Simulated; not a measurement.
**ThSb (P4/mmm, relaxed from a PbO start): how the settings move a single-point run**

Question: which choices in the input matter for ThSb (P4/mmm, relaxed from a PbO start)?

Program: an electronic-structure code. Level of theory: reference: DFT PBE, scalar-relativistic, plane waves, PAW. These are calculated values, not measurements.

4 further runs of the same task are left out: 4 set aside as unsound or not needed.

## 1. The system as given

It takes space group P4/mmm (No. 123, tetragonal). The conventional cell has a = 3.918 Å, b = 3.918 Å, c = 3.880 Å, α = 90.00°, β = 90.00°, γ = 90.00°. Around Th (site symmetry 4/mmm) lie 8 Sb at 3.38 Å and 6 Th at 3.88 to 3.92 Å. Sb (site symmetry 4/mmm) has 8 Th at 3.38 Å and 6 Sb at 3.88 to 3.92 Å as nearest neighbours.

Coordinates:

```xyz
4
Lattice="5.5415 0.0000 0.0000 0.0000 5.5415 0.0000 0.0000 0.0000 3.8800" Properties=species:S:1:pos:R:3 pbc="T T T"
Th    2.7707    0.0000    1.9395
Th    0.0000    2.7707    1.9405
Sb    0.0000    0.0000    0.0000
Sb    2.7707    2.7707    0.0000
```

## 2. The reference run

The input, input.yaml:

```yaml
crystal:
  lattice:
    - [5.5414683789, 0.0, 0.0]
    - [0.0, 5.5414683789, 0.0]
    - [0.0, 0.0, 3.8799693055]
  atoms:
    - { symbol: Th, position: [0.5, 0.0, 0.499866739] }
    - { symbol: Th, position: [0.0, 0.5, 0.500133261] }
    - { symbol: Sb, position: [0.0, 0.0, 0.0] }
    - { symbol: Sb, position: [0.5, 0.5, 0.0] }
basis:
  ecutwfc: 420
  ecutrho_ratio: 4
kpoints:
  mp_grid: { grid: [6, 6, 8] }
  band_path:
    path:
      - [[0.0, 0.0, 0.0], [0.0, 0.5, 0.0], [0.5, 0.5, 0.0], [0.0, 0.0, 0.0], [0.0, 0.0, 0.5], [0.0, 0.5, 0.5], [0.5, 0.5, 0.5], [0.0, 0.0, 0.5]]
      - [[0.0, 0.5, 0.0], [0.0, 0.5, 0.5]]
      - [[0.5, 0.5, 0.0], [0.5, 0.5, 0.5]]
    npoints: 14
hamiltonian:
  xc: pbe
scf:
  occupations: { method: gaussian, width: 0.05 }
  n_extra_bands: 19
output:
  forces: true
  stress: true
  eigenvalues: true
  populations: true
  hubbard: { sites: [{ species: Th, l: f }] }
  dos: { projected: true, de: 0.02, nscf_kmesh: { grid: [9, 9, 12] } }
  bader: true
  write_density: true
  write_potential: true
  elf: true
  volumetric_format: npy
```

Launch:

```bash
> dft run input.yaml --threads 2 --pin off --max-ram 3072MiB --backend cpu --events-out ev --progress --plain --runs-dir out
```

Excerpt of the output:

```text
[...]
Basis set: ecut = 420 eV, 2353 PW (Γ), exchange–correlation on 80×80×54 points (8 copies of the dense FFT grid, shifted against one another)
[...]
k-points: 50 of 288
[...]
SCF iter   1: F=—  HF=-39439.537228 eV  |F-HF|=—  |Δ(HF+E_count)|=         —  Δρ=4.02e-3  dr2=1.73e-2  ethr=1.77e-3  ⟨swp⟩=6.2  Hψ=8986  notcnv=0  defer=66
preconditioner: auto → Kerker (q_TF=auto, 2.391 Å⁻¹)  [metal: Δε(μ)=0.042 eV  Ē_g=11.312 eV  σ=0.050 eV  W_gap=0.44  n_scr=30 (ndim 8)  ℏωp=18.6 eV  f_vac=0.000  D(μ)=3.08/eV (n_scr^D=18)]
SCF iter   2: F=—  HF=-39439.536483 eV  |F-HF|=—  |Δ(HF+E_count)|=   7.45e-4  Δρ=2.39e-3  dr2=5.67e-3  ethr=3.20e-5  ⟨swp⟩=2.2  Hψ=3509  notcnv=0  defer=194
[...]
SCF iter   5: F=—  HF=-39439.537536 eV  |F-HF|=—  |Δ(HF+E_count)|=   3.14e-6  Δρ=4.53e-5  dr2=1.73e-6  ethr=6.94e-8  ⟨swp⟩=2.0  Hψ=2926  notcnv=0  defer=194
SCF iter   6: F=-39439.537536 eV  HF=-39439.537536 eV  |F-HF|=1.96e-8  |Δ(HF+E_count)|=   2.56e-7  Δρ=7.11e-6  dr2=4.88e-8  ethr=1.85e-10  ⟨swp⟩=12.9  Hψ=17034  notcnv=0
[...]
SCF converged after 6 iterations
Free energy (F): -39439.537536 eV
[...]
E sigma→0 (E₀):  -39439.535571 eV
[...]
Fermi energy:    13.623463 eV
[...]
  P = ⅓ Tr σ = -2.5605 GPa (-25.605 kbar)
[...]
```

Wall time 38 s (2 threads of Arm Neoverse V1, shared host); peak memory 0.67 GiB.

## 3. Variant: hubbard.sites [{species: Th, l: f, u_eff: 2.0}], hubbard.double_counting fll

The input, input.yaml:

```yaml
crystal:
  lattice:
    - [5.5414683789, 0.0, 0.0]
    - [0.0, 5.5414683789, 0.0]
    - [0.0, 0.0, 3.8799693055]
  atoms:
    - { symbol: Th, position: [0.5, 0.0, 0.499866739] }
    - { symbol: Th, position: [0.0, 0.5, 0.500133261] }
    - { symbol: Sb, position: [0.0, 0.0, 0.0] }
    - { symbol: Sb, position: [0.5, 0.5, 0.0] }
basis:
  ecutwfc: 420
  ecutrho_ratio: 4
kpoints:
  mp_grid: { grid: [6, 6, 8] }
hamiltonian:
  xc: pbe
  hubbard: { sites: [{ species: Th, l: f, u_eff: 2.0 }], double_counting: fll }
scf:
  occupations: { method: gaussian, width: 0.05 }
output:
  forces: true
  stress: true
  write_density: true
  write_potential: true
  elf: true
  volumetric_format: npy
```

Launch:

```bash
> dft run input.yaml --threads 2 --pin off --max-ram 3072MiB --backend cpu --events-out ev --progress --plain --runs-dir out
```

Output, shortened:

```text
Warning: RAYON_NUM_THREADS=2 ignored (pool sized by the plan → 2); use --threads N
Th: projections on atomic orbitals take those of the free atom [Xe 4f14 5d10] 5f0 6s2 6p6 6d2 7s2, of charge +0.00 (hamiltonian.pseudopotentials.projection_atoms); the dataset's partial waves leave at most 9.8e-5 of an orbital's norm unspanned inside its sphere
Sb: projections on atomic orbitals take those of the free atom [Kr] 4d10 5s2 5p3, of charge +0.00 (hamiltonian.pseudopotentials.projection_atoms); the dataset's partial waves leave at most 3.6e-6 of an orbital's norm unspanned inside its sphere
[...]
Pseudopotentials: kind: paw
Pseudopotential: Th, paw, valence charge 12, recommended cutoff 420 eV (normal), Th.paw
Pseudopotential: Sb, paw, valence charge 15, recommended cutoff 420 eV (normal), Sb.paw
Functional definition: PBE
[...]
Crystal: 4 atoms, lattice volume = 119.146 Å³
Basis set: ecut = 420 eV, 2353 PW (Γ), exchange–correlation on 80×80×54 points (8 copies of the dense FFT grid, shifted against one another)
Bands: 33, of which v1, the nominal top of the filled ones, is band 27 counted from 1 (26 counted from 0)
Symmetry: 16 space group operations
Space group: P4/nmm (ITA 129), of the structure as read, at distance tolerance 4.9e-5 Å
k-points: 50 of 288
[...]
SCF iter   1: F=—  HF=-39439.276043 eV  |F-HF|=—  |Δ(HF+E_count)|=         —  Δρ=2.99e-2  dr2=1.59e0  ethr=2.94e-3  ⟨swp⟩=1.0  Hψ=9749  notcnv=0
[...]
SCF iter   7: F=-39438.719005 eV  HF=-39438.719005 eV  |F-HF|=2.73e-9  |Δ(HF+E_count)|=   2.97e-8  Δρ=6.57e-6  dr2=5.12e-8  ethr=1.85e-10  ⟨swp⟩=16.5  Hψ=14399  notcnv=0
[...]
SCF converged after 7 iterations
Free energy (F): -39438.719005 eV
[...]
E sigma→0 (E₀):  -39438.716408 eV
Entropy (-TS):   -0.005194 eV (-1.299 meV/atom)
Fermi energy:    13.671788 eV
[...]
--- Forces (eV/Å), atoms counted from 1 ---
  atom   1  Th    -0.00000000     0.00000000     0.00146292
  atom   2  Th     0.00000000     0.00000000    -0.00146292
  atom   3  Sb     0.00000000     0.00000000    -0.00000000
  atom   4  Sb    -0.00000000     0.00000000     0.00000000
[...]
--- Stress (GPa, compression-positive) ---
       -1.447117       0.000000       0.000000
        0.000000      -1.447117       0.000000
        0.000000       0.000000      -1.411539
  P = ⅓ Tr σ = -1.4353 GPa (-14.353 kbar)
--- Band table (eV; the first three rows and the last of 50) ---
[...]
Occupation matrices written to <dir>
```

It took 12 s on 2 threads of Arm Neoverse V1, shared host; peak memory 0.67 GiB.

Changing the Hubbard U moves the energy by +204.6 meV/atom, and the pressure goes from -2.6 to -1.4 GPa. The U term adds an energy of its own, so the shift says nothing about which run is better.

## 4. Variant: hubbard.sites [{species: Th, l: f, u_eff: 5.0}], hubbard.double_counting amf

The input, input.yaml:

```yaml
crystal:
  lattice:
    - [5.5414683789, 0.0, 0.0]
    - [0.0, 5.5414683789, 0.0]
    - [0.0, 0.0, 3.8799693055]
  atoms:
    - { symbol: Th, position: [0.5, 0.0, 0.499866739] }
    - { symbol: Th, position: [0.0, 0.5, 0.500133261] }
    - { symbol: Sb, position: [0.0, 0.0, 0.0] }
    - { symbol: Sb, position: [0.5, 0.5, 0.0] }
basis:
  ecutwfc: 420
  ecutrho_ratio: 4
kpoints:
  mp_grid: { grid: [6, 6, 8] }
hamiltonian:
  xc: pbe
  hubbard: { sites: [{ species: Th, l: f, u_eff: 5.0 }], double_counting: amf }
scf:
  occupations: { method: gaussian, width: 0.05 }
output:
  forces: true
  stress: true
```

Launch:

```bash
> dft run input.yaml --threads 2 --pin off --max-ram 3072MiB --backend cpu --events-out ev --progress --plain --runs-dir out
```

Output, shortened:

```text
Warning: RAYON_NUM_THREADS=2 ignored (pool sized by the plan → 2); use --threads N
Th: projections on atomic orbitals take those of the free atom [Xe 4f14 5d10] 5f0 6s2 6p6 6d2 7s2, of charge +0.00 (hamiltonian.pseudopotentials.projection_atoms); the dataset's partial waves leave at most 9.8e-5 of an orbital's norm unspanned inside its sphere
Sb: projections on atomic orbitals take those of the free atom [Kr] 4d10 5s2 5p3, of charge +0.00 (hamiltonian.pseudopotentials.projection_atoms); the dataset's partial waves leave at most 3.6e-6 of an orbital's norm unspanned inside its sphere
[...]
[... 4 set-up lines as earlier in the session ...]
[...]
Crystal: 4 atoms, lattice volume = 119.146 Å³
[...]
SCF iter   7: F=-39439.596536 eV  HF=-39439.596536 eV  |F-HF|=1.79e-8  |Δ(HF+E_count)|=   1.47e-7  Δρ=7.15e-6  dr2=6.20e-8  ethr=1.85e-10  ⟨swp⟩=4.0  Hψ=7529  notcnv=0
[...]
SCF converged after 7 iterations
Free energy (F): -39439.596536 eV
[...]
E sigma→0 (E₀):  -39439.594668 eV
Entropy (-TS):   -0.003736 eV (-0.934 meV/atom)
Fermi energy:    13.635694 eV
[...]
DFT+U double counting: amf (around mean field; hamiltonian.hubbard.double_counting)
--- Forces (eV/Å), atoms counted from 1 ---
  atom   1  Th    -0.00000000     0.00000000     0.00112731
  atom   2  Th     0.00000000     0.00000000    -0.00112731
  atom   3  Sb     0.00000000     0.00000000    -0.00000000
  atom   4  Sb    -0.00000000     0.00000000     0.00000000
[...]
--- Stress (GPa, compression-positive) ---
       -2.695621       0.000000       0.000000
        0.000000      -2.695621       0.000000
        0.000000       0.000000      -2.586253
  P = ⅓ Tr σ = -2.6592 GPa (-26.592 kbar)
Occupation matrices written to <dir>
```

Run time: 9.9 s. Hardware: 2 threads of Arm Neoverse V1, shared host; peak memory 0.68 GiB.

Changing the Hubbard U moves the energy by -14.7 meV/atom. The U term adds an energy of its own, so the shift says nothing about which run is better.

## 5. Changed: ecutrho_ratio 8

The input, input.yaml:

```yaml
crystal:
  lattice:
    - [5.5414683789, 0.0, 0.0]
    - [0.0, 5.5414683789, 0.0]
    - [0.0, 0.0, 3.8799693055]
  atoms:
    - { symbol: Th, position: [0.5, 0.0, 0.499866739] }
    - { symbol: Th, position: [0.0, 0.5, 0.500133261] }
    - { symbol: Sb, position: [0.0, 0.0, 0.0] }
    - { symbol: Sb, position: [0.5, 0.5, 0.0] }
basis:
  ecutwfc: 420
  ecutrho_ratio: 8
kpoints:
  mp_grid: { grid: [6, 6, 8] }
hamiltonian:
  xc: pbe
scf:
  occupations: { method: gaussian, width: 0.05 }
output:
  forces: true
  stress: true
```

Launch:

```bash
> dft run input.yaml --threads 2 --pin off --max-ram 3072MiB --backend cpu --events-out ev --progress --plain --runs-dir out
```

Output, shortened:

```text
Warning: RAYON_NUM_THREADS=2 ignored (pool sized by the plan → 2); use --threads N
[...]
[... 4 set-up lines as earlier in the session ...]
[...]
Crystal: 4 atoms, lattice volume = 119.146 Å³
Basis set: ecut = 420 eV, 2353 PW (Γ), exchange–correlation on 108×108×80 points (8 copies of the dense FFT grid, shifted against one another)
Bands: 31, of which v1, the nominal top of the filled ones, is band 27 counted from 1 (26 counted from 0)
[... 2 set-up lines as earlier in the session ...]
k-points: 50 of 288
[...]
SCF iter   1: F=—  HF=-39439.537880 eV  |F-HF|=—  |Δ(HF+E_count)|=         —  Δρ=4.12e-3  dr2=1.75e-2  ethr=1.77e-3  ⟨swp⟩=6.4  Hψ=6588  notcnv=0
[...]
SCF iter   7: F=-39439.537537 eV  HF=-39439.537537 eV  |F-HF|=5.53e-10  |Δ(HF+E_count)|=   3.54e-8  Δρ=1.69e-6  dr2=3.06e-9  ethr=1.85e-10  ⟨swp⟩=4.6  Hψ=5928  notcnv=0
[...]
SCF converged after 7 iterations
Free energy (F): -39439.537537 eV
[...]
E sigma→0 (E₀):  -39439.535571 eV
Entropy (-TS):   -0.003931 eV (-0.983 meV/atom)
Fermi energy:    13.623486 eV
[...]
--- Forces (eV/Å), atoms counted from 1 ---
  atom   1  Th    -0.00000000     0.00000000     0.00102752
  atom   2  Th     0.00000000     0.00000000    -0.00102752
  atom   3  Sb     0.00000000     0.00000000    -0.00000000
  atom   4  Sb    -0.00000000     0.00000000     0.00000000
[...]
--- Stress (GPa, compression-positive) ---
       -2.578608       0.000000       0.000000
        0.000000      -2.578608       0.000000
        0.000000       0.000000      -2.524270
  P = ⅓ Tr σ = -2.5605 GPa (-25.605 kbar)
```

Wall time 6.5 s (2 threads of Arm Neoverse V1, shared host); peak memory 0.55 GiB.

Changing the numerical grids hardly moves the energy: 0.0 meV/atom.

## 6. Changing settings: ecutrho_ratio 8, hubbard.sites [{species: Th, l: f, u_eff: 3.0}], hubbard.double_counting fll, scf.algorithm density_mixing

The input, input.yaml:

```yaml
crystal:
  lattice:
    - [5.5414683789, 0.0, 0.0]
    - [0.0, 5.5414683789, 0.0]
    - [0.0, 0.0, 3.8799693055]
  atoms:
    - { symbol: Th, position: [0.5, 0.0, 0.499866739] }
    - { symbol: Th, position: [0.0, 0.5, 0.500133261] }
    - { symbol: Sb, position: [0.0, 0.0, 0.0] }
    - { symbol: Sb, position: [0.5, 0.5, 0.0] }
basis:
  ecutwfc: 420
  ecutrho_ratio: 8
kpoints:
  mp_grid: { grid: [6, 6, 8] }
hamiltonian:
  xc: pbe
  hubbard: { sites: [{ species: Th, l: f, u_eff: 3.0 }], double_counting: fll }
scf:
  occupations: { method: gaussian, width: 0.05 }
  algorithm: density_mixing
output:
  forces: true
  stress: true
```

Launch:

```bash
> dft run input.yaml --threads 2 --pin off --max-ram 3072MiB --backend cpu --events-out ev --progress --plain --runs-dir out
```

Output, shortened:

```text
Warning: RAYON_NUM_THREADS=2 ignored (pool sized by the plan → 2); use --threads N
Th: projections on atomic orbitals take those of the free atom [Xe 4f14 5d10] 5f0 6s2 6p6 6d2 7s2, of charge +0.00 (hamiltonian.pseudopotentials.projection_atoms); the dataset's partial waves leave at most 9.8e-5 of an orbital's norm unspanned inside its sphere
Sb: projections on atomic orbitals take those of the free atom [Kr] 4d10 5s2 5p3, of charge +0.00 (hamiltonian.pseudopotentials.projection_atoms); the dataset's partial waves leave at most 3.6e-6 of an orbital's norm unspanned inside its sphere
[...]
[... 4 set-up lines as earlier in the session ...]
[...]
Crystal: 4 atoms, lattice volume = 119.146 Å³
[...]
k-points: 50 of 288
[...]
SCF iter   1: F=—  HF=-39438.981292 eV  |F-HF|=—  |Δ(HF+E_count)|=         —  Δρ=3.06e-2  dr2=1.62e0  ethr=2.98e-3  ⟨swp⟩=1.0  Hψ=9371  notcnv=0
[...]
SCF iter   7: F=-39438.408264 eV  HF=-39438.408264 eV  |F-HF|=5.53e-9  |Δ(HF+E_count)|=   8.00e-8  Δρ=7.65e-6  dr2=7.05e-8  ethr=1.85e-10  ⟨swp⟩=5.2  Hψ=6359  notcnv=0
[...]
SCF converged after 7 iterations
Free energy (F): -39438.408264 eV
[...]
E sigma→0 (E₀):  -39438.405597 eV
Entropy (-TS):   -0.005334 eV (-1.334 meV/atom)
Fermi energy:    13.691385 eV
[...]
--- Forces (eV/Å), atoms counted from 1 ---
  atom   1  Th    -0.00000000     0.00000000     0.00149787
  atom   2  Th     0.00000000     0.00000000    -0.00149787
  atom   3  Sb     0.00000000     0.00000000    -0.00000000
  atom   4  Sb    -0.00000000     0.00000000     0.00000000
[...]
--- Stress (GPa, compression-positive) ---
       -0.874584       0.000000       0.000000
        0.000000      -0.874584       0.000000
       -0.000000       0.000000      -0.880211
  P = ⅓ Tr σ = -0.8765 GPa (-8.765 kbar)
Occupation matrices written to <dir>
```

Run time: 9.8 s. Hardware: 2 threads of Arm Neoverse V1, shared host; peak memory 0.75 GiB.

Changing the numerical grids, Hubbard U and solver moves the energy by +282.3 meV/atom, and the pressure goes from -2.6 to -0.9 GPa. The U term adds an energy of its own, so the shift says nothing about which run is better.

## 7. All runs together

```
                                                                                                                           run     ending                                          energy change  pressure (GPa)  gap (eV)  force (eV/Å)  cycles   time
                                                                                                                     reference  converged                                                      0            -2.6      0.00          0.00       6   38 s
                                               1: hubbard.sites [{species: Th, l: f, u_eff: 2.0}], hubbard.double_counting fll  converged  +204.6 meV/atom (U changed: no physical gain or loss)            -1.4      0.00          0.00       7   12 s
                                               2: hubbard.sites [{species: Th, l: f, u_eff: 5.0}], hubbard.double_counting amf  converged   -14.7 meV/atom (U changed: no physical gain or loss)            -2.7      0.00          0.00       7  9.9 s
                                                                                                            3: ecutrho_ratio 8  converged                                           0.0 meV/atom            -2.6      0.00          0.00       7  6.5 s
4: ecutrho_ratio 8, hubbard.sites [{species: Th, l: f, u_eff: 3.0}], hubbard.double_counting fll, scf.algorithm density_mixing  converged  +282.3 meV/atom (U changed: no physical gain or loss)            -0.9      0.00          0.00       7  9.8 s
```

Times don't compare one to one where runs were asked for different outputs or read a saved state (see the inputs); cycles may leave out searches for a lower state.

Residual by cycle in the longest SCF loop of each run; runs are numbered as in the table. The quantity is the density residual dr2, in eV.

```
cycle  reference   run 1   run 2    run 3   run 4
    1     0.0173    1.59    1.67   0.0175    1.62
    2    0.00567   0.367   0.359  0.00562   0.384
    3     2.8e-4  0.0202  0.0171   3.0e-4  0.0215
    4     3.7e-5  8.6e-4  4.3e-4   4.5e-5  8.0e-4
    5     1.7e-6  1.3e-5  2.4e-5   1.8e-6  2.2e-5
    6     4.9e-8  1.3e-6  1.9e-6   1.1e-7  6.6e-7
    7          -  5.1e-8  6.2e-8   3.1e-9  7.1e-8
```

«ecutrho_ratio 8» leaves the energy as it was. A changed U is a change of model: its shifts are not errors of convergence.
